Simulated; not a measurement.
CuO:

```xyz
4
Lattice="3.4221 0.0000 0.0000 0.0000 3.4221 0.0000 0.0000 0.0000 4.2605" Properties=species:S:1:pos:R:3 pbc="T T T"
Cu    0.0000    1.7110    0.0000
Cu    1.7110    0.0000    2.1302
O     0.0000    0.0000    1.0651
O     0.0000    0.0000    3.1953
```

Measurements of this composition are mostly on another form, of space group No. 15.

- Program: an electronic-structure code
- Task: relaxation of cell and atoms
- Functional: LDA
- Potentials or basis: built-in PAW
- Cutoff: 420 eV (not typed: the program's choice for these potentials)
- k mesh: 8 × 8 × 6
- Occupations: fermi-dirac, width 0.05 eV
- Spin: no spin polarisation
- Hubbard terms: Cu d U = 5.3 eV

At the start: volume 12.47 Å³/atom.

How do energy, volume and symmetry change on relaxing?

It ends after 13 steps and the volume is 10.42 Å³/atom (-16.5 %); space group P4_2/mmc (No. 131, to 0.05 Å).

Step by step:
```csv
step,energy change (eV),largest force (eV/Å),volume (Å³)
1,0.0000,0.0000,49.89
2,-0.6115,0.0000,47.89
3,-1.0687,0.0000,43.79
4,-1.3044,0.0000,43.43
5,-1.4210,0.0000,41.13
6,-1.4220,0.0000,41.79
7,-1.4222,0.0000,41.75
8,-1.4798,0.0000,41.75
9,-1.4969,0.0000,41.66
10,-1.4982,0.0000,41.70
11,-1.4993,0.0000,41.70
12,-1.4996,0.0000,41.67
13,-1.4994,0.0000,41.67
```

Final structure:
```yaml
crystal:
  lattice:
    - [2.86429, 0.00000, 0.00000]
    - [0.00000, 2.86429, 0.00000]
    - [0.00000, 0.00000, 5.07877]
  atoms:
    - { symbol: Cu, position: [0.00000, 0.50000, 0.00000] }
    - { symbol: Cu, position: [0.50000, 0.00000, 0.50000] }
    - { symbol: O, position: [0.00000, 0.00000, 0.25000] }
    - { symbol: O, position: [0.00000, 0.00000, 0.75000] }
```

Caveat: the electronic state changed during the relaxation; the volume moved by over 15 %; the plane-wave basis is chosen anew once the cell has moved, so the energies of steps on either side of that aren't comparable; the pressure holds a Pulay correction of +0.9 GPa for the finite cutoff; the run has no spin polarisation; U without spin polarisation on a metal has little footing; the PAW data sets come from PBE, with cores solved anew for the run's functional, which leaves a small shift of forces and pressure.

Run time: the LDA+U cell relaxation behind this (4 atoms in its input) needed 48 s (wall time) on 2 threads of Arm Neoverse V1, with a peak memory of 0.42 GiB. Command: `dft run input.yaml --threads 2 --pin off --max-ram 5632MiB --backend cpu --events-out ev --progress --plain --runs-dir out`. The host was shared, so the time is rough. The program was a development build.
